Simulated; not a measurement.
## SiSiHF (chair-type functionalised monolayer): the band gap by level of theory

All numbers come from a plane-wave code. All values are calculated for a non-magnetic cell, which may be hypothetical.

The cell is SiSiHF as a chair-type functionalised monolayer; cell and atoms were relaxed with r2SCAN. The sheet's in-plane cell has a = 3.893 Å, b = 3.893 Å (γ = 120.0°), and its outermost atoms lie 3.81 Å apart along the normal. Around Si lie 1 H at 1.49 Å and 3 Si at 2.36 Å; around Si lie 1 F at 1.60 Å and 3 Si at 2.36 Å; around H lie 1 Si at 1.49 Å and 6 H at 3.89 Å; around F lie 1 Si at 1.60 Å.

```xyz
4
Lattice="3.8933 0.0000 0.0000 -1.9467 3.3717 0.0000 0.0000 0.0000 31.0516" Properties=species:S:1:pos:R:3 pbc="T T F"
Si    0.0000    2.2478   10.3579
Si    1.9467    1.1239    9.6473
H     0.0000    2.2478   11.8520
F     1.9467    1.1239    8.0429
```
Two periodic directions, a and b.

Relaxed lattice by functional, symmetry kept:
```
functional   k mesh  a (Å)  thickness (Å)
       PBE  12×12×1  3.923           3.83
    r2SCAN  12×12×1  3.893           3.81
    PBEsol  12×12×1  3.896           3.83
       LDA  12×12×1  3.865           3.80
     HSE06    6×6×1  3.900           3.81
```

Gaps on the r2SCAN cell, each the least over its mesh and the special points:
```csv
level,k mesh,gap (eV),kind,edges,least direct gap (eV),rough cost
LDA,12×12×1,1.55,direct,Γ,1.55,18 core-seconds
PBE,12×12×1,1.64,direct,Γ,1.64,25 core-seconds
r2SCAN,12×12×1,1.90,direct,Γ,1.90,40 core-seconds
r2SCANh,6×6×1,2.43,direct,Γ,2.43,7 core-minutes
HSE06,6×6×1,2.46,direct,Γ,2.46,7 core-minutes
PBE0,6×6×1,3.15,direct,Γ,3.15,6 core-minutes
Hartree-Fock,6×6×1,7.78,direct,Γ,7.78,10 core-minutes
```
PBE: smearing of 0.02 eV; the others have fixed occupations.
Wave cutoffs: 420 eV, 500 eV (r2SCAN, r2SCANh).
Costs come from shared machines and give only the order; PBE's includes the band path. The runs had 4 threads of Intel(R) Xeon(R) Platinum 8259CL CPU @ 2.50GHz (Skylake/Cascade Lake) (shared host).

HSE06 gives a direct gap of 2.46 eV at Γ.

r2SCAN covers 31 % of the step from PBE to HSE06, while HSE06 needs about 11 times r2SCAN's rough cost (on a coarser mesh). Among these functionals the gap stays direct.

The meshes of the hybrids are coarse, so their gaps aren't converged to the digits shown.

For some runs the program warns that the potential is rough where the density is thin, which bears on empty states near the vacuum.
